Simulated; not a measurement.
Computed with DFT PBE, scalar-relativistic, plane waves, PAW. All cells share a 420 eV cutoff and Γ-centred k meshes spaced about 0.3 Å⁻¹ or finer (0.25 for metals, 2π included). No spin polarisation.

Temperature and zero-point effects are left out.

Two forms of CuMo7 were relaxed alike.

A.

```
Cu Mo
1.0
     1.58377   -2.19784    0.00000
     1.58377    2.19784    0.00000
     0.00000    0.00000   17.69579
Cu Mo
1 7
Cartesian
  0.0000 0.0000 0.0000
  1.5838 0.0000 6.5905
  0.0000 0.0000 8.8479
  1.5838 0.0000 11.1053
  1.5838 0.0000 15.5672
  1.5838 0.0000 2.1286
  0.0000 0.0000 13.3558
  0.0000 0.0000 4.3400
```

B.

```
Cu Mo
1.0
    -3.13458    3.13458    3.13458
     3.13458   -3.13458    3.13458
     3.13458    3.13458   -3.13458
Cu Mo
1 7
Cartesian
  0.0000 0.0000 0.0000
  3.1346 0.0000 0.0000
  1.5673 1.5673 1.5673
  0.0000 0.0000 3.1346
  -1.5673 1.5673 1.5673
  1.5673 -1.5673 1.5673
  0.0000 3.1346 0.0000
  1.5673 1.5673 -1.5673
```

**Question.** Which is lower in energy, and by how much?

**Answer.** A is lower, by 82 meV/atom. A has Cu and Mo ordered on bcc sites, space group Cmmm (No. 65), 15.4 Å³/atom and no gap on its mesh; B has Cu and Mo ordered on bcc sites, space group Im-3m (No. 229), 15.4 Å³/atom and no gap. Even the lower one lies +0.07 eV/atom against the reference forms of the elements (uncorrected), so neither is stable at this level. In A, Cu is surrounded by 4 Mo at 2.65 Å, 4 Cu at 2.71 Å, 4 Mo at 3.06 Å and 2 Cu at 3.17 Å; Mo on a site of symmetry mm2 is surrounded by 8 Mo at 2.71–2.76 Å and 6 Mo at 3.15–3.17 Å; around Mo on a site of symmetry mmm lie 8 Mo at 2.71–2.76 Å and 6 Mo at 3.15–3.17 Å; 2 more sites not described. In B, around Cu lie 8 Mo at 2.71 Å and 6 Mo at 3.13 Å; Mo on a site of symmetry 4/mmm is surrounded by 8 Mo at 2.71 Å, 2 Cu at 3.13 Å and 4 Mo at 3.13 Å; Mo on a site of symmetry -3m is surrounded by 2 Cu at 2.71 Å, 6 Mo at 2.71 Å and 6 Mo at 3.13 Å. Both come from trial cells of a structure search.

Trial moments fell under 0.15 μB along the way in Cmmm and Im-3m; another start might hold them. With atoms moved at random, A came back. B had no clear such test and can be a saddle point.

Wall time of the runs, where recorded: PBE single point (2 runs, 8 atoms), 22 to 29 s each on one thread; PBE cell relaxation (2 runs, 8 atoms), 62 s to 3.2 min each on one thread; PBE phonon run, 8.6 min on 3 threads. They ran on Intel Xeon at 2.7 GHz. Launch command of the longest: `dft run input.yaml --threads 3 --pin off --max-ram 7680MiB --backend cpu --events-out ev --progress --plain --runs-dir out`. The times give a sense of scale, and aren't a controlled comparison. The hosts were shared with other jobs. The program was a development build.
